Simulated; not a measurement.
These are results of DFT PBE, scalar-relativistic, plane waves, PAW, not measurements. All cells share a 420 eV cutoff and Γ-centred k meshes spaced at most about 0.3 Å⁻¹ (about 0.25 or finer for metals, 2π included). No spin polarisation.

These are static total energies at zero pressure.

Compare these two cells of Yb2Sn3, each relaxed at this level.

A.

Space group P-6m2 (No. 187). a = 5.252 Å, b = 5.252 Å, c = 6.287 Å, α = 90.00°, β = 90.00°, γ = 120.00°
```
atom  site  symmetry       x       y       z
  Yb    1f      -6m2  0.6667  0.3333  0.5000
  Yb    1c      -6m2  0.3333  0.6667  0.0000
  Sn    2g       3m.  0.0000  0.0000  0.7369
  Sn    1e      -6m2  0.6667  0.3333  0.0000
```

B.

Space group P6/mmm (No. 191). a = 6.481 Å, b = 6.481 Å, c = 8.003 Å, α = 90.00°, β = 90.00°, γ = 120.00°
```tsv
atom	site	symmetry	x	y	z
Yb	1a	6/mmm	0.0000	0.0000	0.0000
Yb	2d	-6m2	0.3333	0.6667	0.5000
Yb	1b	6/mmm	0.0000	0.0000	0.5000
Sn	6i	2mm	0.5000	0.0000	0.1841
```

Task: Which form is favoured at zero pressure, and by what margin per atom?

Result: They are level within the accuracy (5 meV/atom apart, with B the lower in these runs). A has space group P-6m2 (No. 187), 30.0 Å³/atom and no gap on its mesh; B has space group P6/mmm (No. 191), 29.1 Å³/atom and no gap. Counting all near atoms (those within 1.25 times the shortest distance at each site; a plus sign parts nearer from farther groups; a slash parts the counts of unlike sites), A has Yb 8/3+6, Sn 1+10/11 and B has Yb 6+6/12+2/20, Sn 9. Both come from invented guesses. The lowest form computed isn't among them: it has space group P-1 (No. 2), 29.4 Å³/atom and lies 108 meV/atom below the best shown.

The k mesh leaves some 4 meV/atom of noise in the energy of each metallic cell. The 4f shell of Yb is treated without a Hubbard U. Cells relaxed within their symmetry can be saddle points. Some structure types and database cells were kept out of the candidates from the start, so a known form may be missing.
